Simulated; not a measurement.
# Zn4Cd4Te4Se4 interface cell: levels of theory, part 2 of 2

The task, for Zn4Cd4Te4Se4 interface cell: compare levels of theory; the runs are relaxing cell and atoms and single point.

DFT PBEsol, scalar-relativistic, plane waves, PAW, and further levels as typed in the inputs.

### 3 Single point: PBE, mesh 4×3×1

It takes the final geometry of step 2.

The input, input.yaml:

```yaml
crystal:
  lattice:
    - [4.3055731906, 0.0, 0.0]
    - [0.0, 6.089, 0.0]
    - [0.0, 0.0, 17.1097586195]
  atoms:
    - { symbol: Cd, position: [0.0, 0.0166065581, 0.0001027713] }
    - { symbol: Se, position: [0.5, 0.2679266196, -0.0025534184] }
    - { symbol: Cd, position: [0.5, 0.5218152342, 0.1225075551] }
    - { symbol: Se, position: [0.0, 0.7705791262, 0.1267702449] }
    - { symbol: Cd, position: [0.0, 0.0218152342, 0.2524924449] }
    - { symbol: Se, position: [0.5, 0.2705791262, 0.2482297551] }
    - { symbol: Cd, position: [0.5, 0.5166065581, 0.3748972287] }
    - { symbol: Se, position: [0.0, 0.7679266196, 0.3775534184] }
    - { symbol: Zn, position: [0.0, -0.0175958466, 0.4979889884] }
    - { symbol: Te, position: [0.5, 0.2297539821, 0.5025851291] }
    - { symbol: Zn, position: [0.5, 0.4811304546, 0.6272750052] }
    - { symbol: Te, position: [0.0, 0.7297838718, 0.6230710982] }
    - { symbol: Zn, position: [0.0, -0.0188695454, 0.7477249948] }
    - { symbol: Te, position: [0.5, 0.2297838718, 0.7519289018] }
    - { symbol: Zn, position: [0.5, 0.4824041534, 0.8770110116] }
    - { symbol: Te, position: [0.0, 0.7297539821, 0.8724148709] }
scf:
  occupations: { method: gaussian, width: 0.02 }
  n_extra_bands: 6
output:
  eigenvalues: true
kpoints:
  mp_grid: { grid: [4, 3, 1] }
hamiltonian:
  xc: pbe
```

The run is started by

```sh
dft run input.yaml --threads 8 --pin off --max-ram 23552MiB --backend cpu --events-out ev --progress --plain --runs-dir out
```

Log, shortened:

```text
Warning: RAYON_NUM_THREADS=8 ignored (pool sized by the plan → 8); use --threads N
scf.n_extra_bands = 6 over 128 filled bands (N_el = 256.0): the run solves 134 bands
[...]
Pseudopotentials: kind: paw
Pseudopotential: Cd, paw, valence charge 20, recommended cutoff 420 eV (normal), Cd.paw
Pseudopotential: Se, paw, valence charge 16, recommended cutoff 420 eV (normal), Se.paw
Pseudopotential: Zn, paw, valence charge 12, recommended cutoff 420 eV (normal), Zn.paw
Pseudopotential: Te, paw, valence charge 16, recommended cutoff 420 eV (normal), Te.paw
Functional definition: PBE
[...]
Crystal: 16 atoms, lattice volume = 448.560 Å³
Basis set: ecut = 420 eV, 8783 PW (Γ)
Bands: 134, of which v1, the nominal top of the filled ones, is band 128 counted from 1 (127 counted from 0)
Symmetry: 4 space group operations
Space group: Pmn21 (ITA 31), of the structure as read, at distance tolerance 7.7e-5 Å
k-points: 6 of 12 (time reversal used)
[...]
SCF iter   1: F=—  HF=-96098.555740 eV  |F-HF|=—  |Δ(HF+E_count)|=         —  Δρ=8.89e-4  dr2=2.08e-2  ethr=1.77e-3  ⟨swp⟩=6.0  Hψ=3105  notcnv=0
[...]
SCF iter   8: F=-96098.554417 eV  HF=-96098.554417 eV  |F-HF|=1.11e-8  |Δ(HF+E_count)|=   8.71e-7  Δρ=4.61e-6  dr2=9.62e-8  ethr=3.91e-11  ⟨swp⟩=7.0  Hψ=2900  notcnv=0
[...]
SCF converged after 8 iterations
Free energy (F): -96098.554417 eV
[...]
E sigma→0 (E₀):  -96098.554417 eV
Fermi energy:    7.860257 eV
[...]
--- Band table (eV; the first three rows and the last of 6) ---
[...]
```

It took 6.2 s on 8 threads of AMD EPYC 7R13 (Zen 3), shared host; peak memory 1.9 GiB.

### 4 Single point: HSE06

It takes the final geometry of step 2. The density is read from an earlier step.

Edit input.yaml of step 3 so:

```diff
@@ -23,3 +23,3 @@
 scf:
-  occupations: { method: gaussian, width: 0.02 }
+  occupations: { method: fixed }
   n_extra_bands: 6
@@ -30,2 +30,8 @@
 hamiltonian:
-  xc: pbe
+  xc: hse06
+checkpoint:
+  read: start.run
+  write: ck
+  compress: false
+  write_wavefunctions: false
+  write_every: 100000
```

The run is started by

```sh
dft run input.yaml --threads 8 --pin off --max-ram 23552MiB --backend cpu --events-out ev --progress --plain --runs-dir out
```

Log, shortened:

```text
Warning: checkpoint.read: hamiltonian.xc differs: saved pbe, current hse06; the SCF iterates under this deck's functional from the saved state
Warning: RAYON_NUM_THREADS=8 ignored (pool sized by the plan → 8); use --threads N
scf.n_extra_bands = 6 over 128 filled bands (N_el = 256.0): the run solves 134 bands
[...]
[... 5 set-up lines as earlier in the session ...]
Functional definition: HSE06
[...]
davidson cushion auto → on  (no smearing: the cushion is to keep the highest requested band from converging to the state above it; pin scf.eigensolver.cushion to override)
Crystal: 16 atoms, lattice volume = 448.560 Å³
[...]
SCF 1 stopped early in 4 iterations: F = -96098.558631 eV  dr2 = 2.77e-5
[...]
Frozen-core exchange: fock
[...]
SCF 2 stopped early in 8 iterations: F = -96138.418970 eV  dr2 = 6.86e-6
hybrid outer 1: dexx = +1.064e-1 eV, tail = 7.08e-4 eV
[...]
Frozen-core exchange: fock
[...]
SCF iter   5: F=-96138.417866 eV  HF=-96138.417866 eV  |F-HF|=2.08e-8  |Δ(HF+E_count)|=   8.80e-8  Δρ=1.62e-6  dr2=6.49e-8  ethr=6.49e-11  ⟨swp⟩=4.0  Hψ=2107  notcnv=0
[...]
hybrid outer 2: dexx = +7.733e-6 eV, tail = 4.50e-7 eV, Δε = 3.93e-3 eV (about 1.61e-4 eV left of the loop's levels)
hybrid SCF converged: 2 outer / 13 inner (+4 warm-up), last move |dexx| = 7.73e-6 eV, tail = 4.50e-7 eV
Stability not checked: this state was not tested for a lower state beside it, because the functional holds exact exchange (a hybrid, or Hartree-Fock), whose exchange loop this test does not read (fock_operator; see scf.lower_state_search)
Free energy (F): -96138.417867 eV
Frozen-core exchange: fock
[...]
E sigma→0 (E₀):  -96138.417867 eV
Fermi energy:    7.007536 eV
[...]
--- Band table (eV; the first three rows and the last of 6) ---
[...]
```

Run time: 82 s. Hardware: 8 threads of AMD EPYC 7R13 (Zen 3), shared host; peak memory 7.4 GiB.

### 5 Results

This closing draws on all 2 parts.

| step | level | k mesh | energy (eV) | gap on the mesh (eV) | time |
| --- | --- | --- | --- | --- | --- |
| 2 | PBEsol | 6×4×2 | -95170.589 | 0.56 | 2.2 min |
| 3 | PBE | 4×3×1 | -96098.554 | 0.66 | 6.2 s |
| 4 | HSE06 | 4×3×1 | -96138.418 | 1.57 | 82 s |

Totals of different systems or levels have different zeros; only balanced differences at one level mean anything.

**Reading.** These runs have no spin-orbit coupling; with Te it would split and shift bands.
